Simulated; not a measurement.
An input:

```yaml
crystal:
  lattice:
    - [2.5709734894, 0.0, 0.0]
    - [-1.2854867447, 2.2265283543, 0.0]
    - [0.0, 0.0, 4.7361908877]
  atoms:
    - { symbol: Zn, position: [0.3333333333, 0.6666666667, 0.25] }
    - { symbol: Zn, position: [0.6666666667, 0.3333333333, 0.75] }
hamiltonian:
  xc: lda
  pseudopotentials:
    kind: paw
    paw:
      Zn: "pseudopotentials/Zn.paw"
basis:
  ecutwfc: 420
  fft_grid_basis: typed
kpoints:
  mp_grid: { grid: [23, 23, 11], shift: [0, 0, 0] }
magnetization:
  spin_polarized: false
scf:
  occupations: { method: fermi_dirac, width: 0.1 }
```

Terminal output

```
Warning: the record states the generating functional pbe (its physics header spells it `PBE`), which answers neither for hamiltonian.xc's functional nor for the lda family's — results may be inconsistent (PPs are generated against a specific XC)
Engine: dft, aarch64-unknown-linux-gnu
Pseudopotentials: kind: paw
Pseudopotential: Zn, paw, valence charge 12, recommended cutoff 420 eV (normal) 
Functional definition: SPW92
  exchange = slater_x
  correlation = pw_c
Crystal: 2 atoms, lattice volume = 27.112 Å³
Basis set: ecut = 420 eV, 525 PW (Γ)
Bands: 16, of which v1, the nominal top of the filled ones, is band 12 counted from 1 (11 counted from 0)
Symmetry: 24 space group operations
Space group: P63/mmc (ITA 194), of the structure as read, at distance tolerance 3.0e-5 Å
k-points: 336 of 5819
Non-local potential: Zn, projectors of the file, l = 0: 2, l = 1: 2, l = 2: 3, l = 3: 1
PAW form: soft (Blöchl's): semilocal exchange-correlation on the pseudo side does not see the compensation charge
PAW frozen core: Zn, regenerated for the run's functional, and the local potential with it (the file was generated under x = pbe(κ = 0.804, μ = 0.2195149727645171), c = pbe(β = 0.06672455060314922))
PAW one-centre angular grid: Zn, 590 points (default); XC on 64 Gauss nodes
Initial density: superposition of atomic densities (neutral atoms: chi_scale 0, normalization atom), corrected by the library's trained network
Initial wavefunctions: pseudopotential atomic-orbital guess
Functional: x = slater, c = lda
SCF iter   1: F=—  HF=-6492.519390 eV  |F-HF|=—  |Δ(HF+E_count)|=         —  Δρ=6.17e-3  dr2=3.71e-3  ethr=1.77e-3  ⟨swp⟩=5.2  Hψ=26155  notcnv=0
SCF iter   2: F=—  HF=-6492.518927 eV  |F-HF|=—  |Δ(HF+E_count)|=   4.63e-4  Δρ=1.62e-3  dr2=4.16e-4  ethr=1.54e-5  ⟨swp⟩=2.0  Hψ=11799  notcnv=0
SCF iter   3: F=—  HF=-6492.518737 eV  |F-HF|=—  |Δ(HF+E_count)|=   1.89e-4  Δρ=1.39e-3  dr2=1.79e-4  ethr=1.73e-6  ⟨swp⟩=2.0  Hψ=9234  notcnv=0
SCF iter   4: F=—  HF=-6492.518724 eV  |F-HF|=—  |Δ(HF+E_count)|=   1.30e-5  Δρ=3.44e-4  dr2=1.16e-5  ethr=7.47e-7  ⟨swp⟩=1.0  Hψ=5376  notcnv=0
SCF iter   5: F=—  HF=-6492.518725 eV  |F-HF|=—  |Δ(HF+E_count)|=   3.48e-7  Δρ=5.20e-5  dr2=3.34e-7  ethr=4.84e-8  ⟨swp⟩=1.0  Hψ=5376  notcnv=0
SCF iter   6: F=-6492.518725 eV  HF=-6492.518725 eV  |F-HF|=5.72e-10  |Δ(HF+E_count)|=   8.26e-8  Δρ=5.90e-6  dr2=3.81e-9  ethr=4.17e-10  ⟨swp⟩=3.0  Hψ=13457  notcnv=0
SCF 1 converged in 6 iterations: F = -6492.518725 eV  dr2 = 3.81e-9
SCF converged after 6 iterations
Free energy (F): -6492.518725 eV
Harris-Foulkes:  -6492.518725 eV  (|F-HF|=5.72e-10)
Internal energy: -6492.505207 eV  (E = F + TS)
E sigma→0 (E₀):  -6492.511966 eV
Entropy (-TS):   -0.013518 eV (-6.759 meV/atom)
Fermi energy:    12.463046 eV
--- Per-component energies (eV) ---
  E_band       = 122.749078
  E_kinetic    = 265.370468
  E_local      = -2929.116962  (includes V_loc(G=0)·N_el)
  E_nonlocal   = 1225.326635
  E_hartree    = 1227.460245
  E_xc         = -273.940484
  E_vxc        = -110.612077  (∫ρ·V_xc dr)
  E_paw        = -3504.789517  (= ΣΔE_a)
  E_vpaw       = -783.138705  (= ΣTr[D̂ρ^β])
  E_aug_tail   = -0.000755  (compensation charges beyond the density's cutoff)
  E_ewald      = -2505.929118
  E_core_change = 3.114283  (= ΣΔE_core)
  E_smearing   = -0.013518  (= −TS)
  E_closure    = 0.000000  (closes the sum)
  Σ components = -6492.518725   (vs F -6492.518725, Δ=0.00e0)
```

Time and hardware: a run of the calculation behind this (2 atoms in its input) needed 1.3 s of wall time on 4 threads (processor not recorded). The program was a development build.
